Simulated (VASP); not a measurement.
# GaP (C2/m) in VASP: notebook, part 2 of 2

VASP 6.6.1. Earlier steps stand in the parts before.

## 4. Relaxation of cell and atoms, LDA, target pressure 30.7 GPa, at which the enthalpy is minimised

This run uses another cell than the first one, of 12.97 Å³/atom, 0.759 times its volume.

Contents of INCAR:

```
PREC = Accurate
ENCUT = 600
EDIFF = 1E-7
ISMEAR = 0
SIGMA = 0.03
LREAL = F
LASPH = T
NELM = 80
ALGO = Normal
ISIF = 3
LWAVE = F
LCHARG = F
GGA = CA
IBRION = 2
NSW = 90
EDIFFG = -0.005
PSTRESS = 307.0
KPAR = 4
```

Contents of KPOINTS:

```
Automatic mesh
0
Gamma
  8 8 4
```

Contents of POSCAR:

```
GaP                                     
1.0
    2.4430886408     -2.3341124875      0.0115942577
    2.4430886408      2.3341124875      0.0115942577
   -2.0325468060      0.0000000000      9.0847643212
  Ga              P             
     4     4
Direct
     0.0473080172979213    0.0473080172979213    0.3679943604099715
     0.9526919827020788    0.9526919827020788    0.6320056395900283
     0.2455516388198411    0.2455516388198411    0.1194372972957202
     0.7544483611801590    0.7544483611801590    0.8805627027042798
     0.5532751401466364    0.5532751401466364    0.3908607040696044
     0.4467248598533637    0.4467248598533637    0.6091392959303956
     0.7459013068718698    0.7459013068718698    0.1349560199847587
     0.2540986931281306    0.2540986931281306    0.8650439800152413
```

Potentials or basis: VASP PAW LDA potentials, release 64 (Ga_d, P).

Started as:

```
$ cat potpaw_LDA.64/Ga_d/POTCAR potpaw_LDA.64/P/POTCAR > POTCAR
$ mpirun -np 4 vasp_std > vasp.out
```

OUTCAR:

```text
PREC = Accurate
   ENCUT = 600
   EDIFF = 1E-7
   ISMEAR = 0
   LREAL = F
   LASPH = T
   NELM = 80
   ISIF = 3
   GGA = CA
   IBRION = 2
   NSW = 90
   EDIFFG = -0.005
   PSTRESS = 307.0

 ion  position               nearest neighbor table
   1  0.047  0.047  0.368-   5 2.34   5 2.34   7 2.35   5 2.44   5 2.47   2 2.60   6 2.64   3 2.69

   2  0.953  0.953  0.632-   6 2.34   6 2.34   8 2.35   6 2.44   6 2.47   1 2.60   5 2.64   4 2.69

   3  0.246  0.246  0.119-   7 2.34   7 2.34   8 2.38   7 2.42   7 2.48   5 2.65   1 2.69   4 2.90

   4  0.754  0.754  0.881-   8 2.34   8 2.34   7 2.38   8 2.42   8 2.48   6 2.65   2 2.69   3 2.90

   5  0.553  0.553  0.391-   6 2.20   1 2.34   1 2.34   1 2.44   1 2.47   2 2.64   3 2.65   7 2.74

   6  0.447  0.447  0.609-   5 2.20   2 2.34   2 2.34   2 2.44   2 2.47   1 2.64   4 2.65   8 2.74

   7  0.746  0.746  0.135-   3 2.34   3 2.34   1 2.35   4 2.38   3 2.42   3 2.48   5 2.74
   8  0.254  0.254  0.865-   4 2.34   4 2.34   2 2.35   3 2.38   4 2.42   4 2.48   6 2.74

  LATTYP: Found a base centered monoclinic cell.
 ALAT       =     4.8862323046
 B/A-ratio  =     0.9553833473
 C/A-ratio  =     1.9052226183
 COS(beta)  =    -0.2137000213

  Lattice vectors:

 A1 = (   2.4430886408,  -2.3341124875,   0.0115942577)
 A2 = (   2.4430886408,   2.3341124875,   0.0115942577)
 A3 = (  -2.0325468060,   0.0000000000,   9.0847643212)

Analysis of symmetry for initial positions (statically):
=====================================================================
 Subroutine PRICEL returns:
 Original cell was already a primitive cell.

 Routine SETGRP: Setting up the symmetry group for a
 base centered monoclinic supercell.

 Subroutine GETGRP returns: Found  4 space group operations
 (whereof  4 operations were pure point group operations)
 out of a pool of  4 trial point group operations.

The static configuration has the point symmetry C_2h.

Analysis of symmetry for dynamics (positions and initial velocities):
=====================================================================
 Subroutine PRICEL returns:
 Original cell was already a primitive cell.

 Routine SETGRP: Setting up the symmetry group for a
 base centered monoclinic supercell.

 Subroutine GETGRP returns: Found  4 space group operations
 (whereof  4 operations were pure point group operations)
 out of a pool of  4 trial point group operations.

The dynamic configuration has the point symmetry C_2h.

 Subroutine INISYM returns: Found  4 space group operations
 (whereof  4 operations are pure point group operations),
 and found     1 'primitive' translations

----------------------------------------------------------------------------------------

                                     Primitive cell

  volume of cell :     103.7207

  direct lattice vectors                    reciprocal lattice vectors
     2.443088641 -2.334112488  0.011594258     0.204441898 -0.214214183  0.045740067
     2.443088641  2.334112488  0.011594258     0.204441898  0.214214183  0.045740067
    -2.032546806  0.000000000  9.084764321    -0.000521830  0.000000000  0.109957652

  length of vectors
[... 82 lines left out ...]
   NGX,Y,Z   is equivalent  to a cutoff of  13.78, 13.78, 14.29 a.u.
   NGXF,Y,Z  is equivalent  to a cutoff of  27.55, 27.55, 28.57 a.u.
 SYSTEM =  unknown system
   PREC   = accura    normal or accurate (medium, high low for compatibility)
   ISTART =      0    job   : 0-new  1-cont  2-samecut
   ICHARG =      2    charge: 1-file 2-atom 10-const
   ISPIN  =      1    spin polarized calculation?
   LNONCOLLINEAR =      F non collinear calculations
   LSORBIT =      F    spin-orbit coupling
   LASPH  =      T    aspherical Exc in radial PAW
   ENCUT  =  600.0 eV  44.10 Ry    6.64 a.u.   6.75  6.75 18.59*2*pi/ulx,y,z
   NELM   =     80;   NELMIN=  2; NELMDL= -5     # of ELM steps
   EDIFF  = 0.1E-06   stopping-criterion for ELM
   LREAL  =      F    real-space projection
   EDIFFG = -.5E-02   stopping-criterion for IOM
   NSW    =     90    number of steps for IOM
   IBRION =      2    ionic relax: 0-MD 1-quasi-New 2-CG
   NFREE  =      1    steps in history (QN), initial steepest desc. (CG)
   ISIF   =      3    stress and relaxation
   ISYM   =      2    0-nonsym 1-usesym 2-fastsym
   POTIM  = 0.5000    time-step for ionic-motion
   TEBEG  =    0.0;   TEEND  =   0.0 temperature during run
   PSTRESS=  307.0 pullay stress
   NELECT =      72.0000    total number of electrons
   NUPDOWN=      -1.0000    fix difference up-down
   EMIN   =  10.00;   EMAX   =-10.00  energy-range for DOS
   EFERMI =   0.00;   METHOD = LEGACY
   ISMEAR =     0;   SIGMA  =   0.03  broadening in eV -4-tet -1-fermi 0-gaus
   EFERMI_NEDOS =   21; number of points for ismear=-14 and -15
   IALGO  =     38    algorithm
   IMIX   =      4    mixing-type and parameters
     AMIX     =   0.40;   BMIX     =  1.00
     AMIX_MAG =   1.60;   BMIX_MAG =  1.00
  volume/ion in A,a.u.               =      12.97        87.49
  Fermi-wavevector in a.u.,A,eV,Ry     =   1.449541  2.739235 28.588138  2.101169
  Thomas-Fermi vector in A             =   2.567256
   LORBIT       =      0    0 simple, 1 ext, 2 COOP (PROOUT), +10 PAW based schemes
   GGA     = CA    functional components
   LHFCALC =     F    Hartree Fock is set to
   AEXX    =    0.0000 exact exchange contribution
   IVDW    =     0    specifies the selected vdW correction
   LEPSILON=     F    determine dielectric tensor
   LRPA    =     F    only Hartree local field effects (RPA)
 conjugate gradient relaxation of ions
 non-spin polarized calculation
 Gauss-broadening in eV      SIGMA  =   0.03
  energy-cutoff  :      600.00
  volume of cell :      103.72
 maximum number of plane-waves:      3486
   NGX = 13   NGY = 13   NGZ = 37

--------------------------------------- Ionic step        1  -------------------------------------------

 number of electron      71.9999992 magnetization

 Free energy of the ion-electron system (eV)
  ---------------------------------------------------
  ext. energy  EPLUGINS =         0.00000000
  ---------------------------------------------------
  free energy    TOTEN  =       -37.16788068 eV

  energy without entropy =      -37.16766842  energy(sigma->0) =      -37.16777455

------------------------ aborting loop because EDIFF is reached ----------------------------------------

  FORCE on cell =-STRESS in cart. coord.  units (eV):
  Direction    XX          YY          ZZ          XY          YZ          ZX
  --------------------------------------------------------------------------------------
  -------------------------------------------------------------------------------------
  Total       19.8914859     19.8825258     19.8108556      0.0000000      0.0000000      0.0270036
  in kB      307.2644144    307.1260073    306.0189154      0.0000000      0.0000000      0.4171256
  external PRESSURE =      -0.1968876 kB  Pullay stress =     307.0000000 kB
[... 115 lines left out ...]
  energy  without entropy=      -37.1625908759  energy(sigma->0) =      -37.16268724

  enthalpy is  TOTEN    =       -17.2935410354 eV   P V=       19.8692425730

[... ionic steps 4 to 7 ...]

--------------------------------------- Ionic step        8  -------------------------------------------

 number of electron      71.9999989 magnetization

------------------------ aborting loop because EDIFF is reached ----------------------------------------
[... 83 lines left out ...]
--------------------------------------- Ionic step       10  -------------------------------------------

 number of electron      71.9999988 magnetization

 Free energy of the ion-electron system (eV)
  ---------------------------------------------------
  ext. energy  EPLUGINS =         0.00000000
  ---------------------------------------------------
  free energy    TOTEN  =       -37.16426726 eV

  energy without entropy =      -37.16404046  energy(sigma->0) =      -37.16415386

 E-fermi :  10.3363     XC(G=0): -12.6198

 val. band max:       10.3161732112   @ k =   0.0000   0.0000   0.2500
 cond. band min:      10.3681302201   @ k =   0.2500   0.2500   0.2500
 fundamental gap:      0.0519570089
 Fermi energy:        10.3363242132

 k-point     1 :       0.0000    0.0000    0.0000
  band No.  band energies     occupation
      1      -6.0844      2.00000
      2      -5.6104      2.00000
      3      -5.5232      2.00000
      4      -5.4292      2.00000
      5      -5.3116      2.00000
      6      -5.2834      2.00000
[... 1093 lines left out ...]
     42      14.8282      0.00000
     43      15.3223      0.00000

 [... further k-points ...]

------------------------ aborting loop because EDIFF is reached ----------------------------------------

  FORCE on cell =-STRESS in cart. coord.  units (eV):
  Direction    XX          YY          ZZ          XY          YZ          ZX
  --------------------------------------------------------------------------------------
  -------------------------------------------------------------------------------------
  Total       19.8853203     19.8637250     19.8741864      0.0000000      0.0000000     -0.0120417
  in kB      307.2262538    306.8926090    307.0542364      0.0000000      0.0000000     -0.1860435
  external PRESSURE =       0.0576997 kB  Pullay stress =     307.0000000 kB
[... 27 lines left out ...]
  energy  without entropy=      -37.1640404622  energy(sigma->0) =      -37.16415386

  enthalpy is  TOTEN    =       -17.2935913533 eV   P V=       19.8706759029

 reached required accuracy - stopping structural energy minimisation
```

Run time: 5.8 min. Hardware: 4 MPI ranks of Intel Xeon Platinum 8559C (Emerald Rapids), shared host; peak memory 0.42 GiB.

What came out:

* Free energy: -37.1643 eV
* Relaxed volume: 12.96 Å³/atom
* Relaxed cell: a = 3.379 Å, b = 3.379 Å, c = 9.304 Å, α = 98.85°, β = 98.85°, γ = 87.39°
* Space group after relaxing (to 0.05 Å): C2/m (No. 12)
* Energy change on relaxing (the enthalpy is what falls): +0.5 meV/atom
* Ionic steps: 10
* Pressure after relaxing: 30.7 GPa
* Largest force after relaxing: 0.004 eV/Å
* Band gap on the k mesh: none (metal or under the smearing width)

Forces on the atoms (eV/Å):
```
Ga  -0.003  0.000 -0.001
Ga   0.003  0.000  0.001
Ga  -0.003  0.000 -0.002
Ga   0.003  0.000  0.002
P   -0.001  0.000  0.000
P    0.001  0.000  0.000
P   -0.002  0.000  0.000
P    0.002  0.000  0.000
```

The path:
| step | energy change (eV) | largest force (eV/Å) | pressure (GPa) | volume (Å³) |
| --- | --- | --- | --- | --- |
| 1 | 0.0000 | 0.0087 | 30.68 | 103.72 |
| 2 | 0.0046 | 0.0075 | 30.73 | 103.70 |
| 3 | 0.0051 | 0.0077 | 30.74 | 103.69 |
| 4 | -0.0005 | 0.0049 | 30.66 | 103.72 |
| 5 | -0.0005 | 0.0049 | 30.66 | 103.72 |
| 6 | 0.0038 | 0.0059 | 30.71 | 103.70 |
| 7 | 0.0043 | 0.0058 | 30.72 | 103.70 |
| 8 | 0.0034 | 0.0057 | 30.70 | 103.70 |
| 9 | 0.0031 | 0.0051 | 30.70 | 103.70 |
| 10 | 0.0036 | 0.0037 | 30.71 | 103.70 |

Final structure:
```
Ga P
1.0
     2.44324   -2.33425    0.01298
     2.44324    2.33425    0.01298
    -2.02751    0.00000    9.08088
Ga P
4 4
Direct
  0.04687 0.04687 0.36800
  0.95313 0.95313 0.63200
  0.24522 0.24522 0.11949
  0.75478 0.75478 0.88051
  0.55293 0.55293 0.39072
  0.44707 0.44707 0.60928
  0.74552 0.74552 0.13495
  0.25448 0.25448 0.86505
```

Caveat: the cell is relaxed towards a set pressure, so the enthalpy falls and the energy may rise.
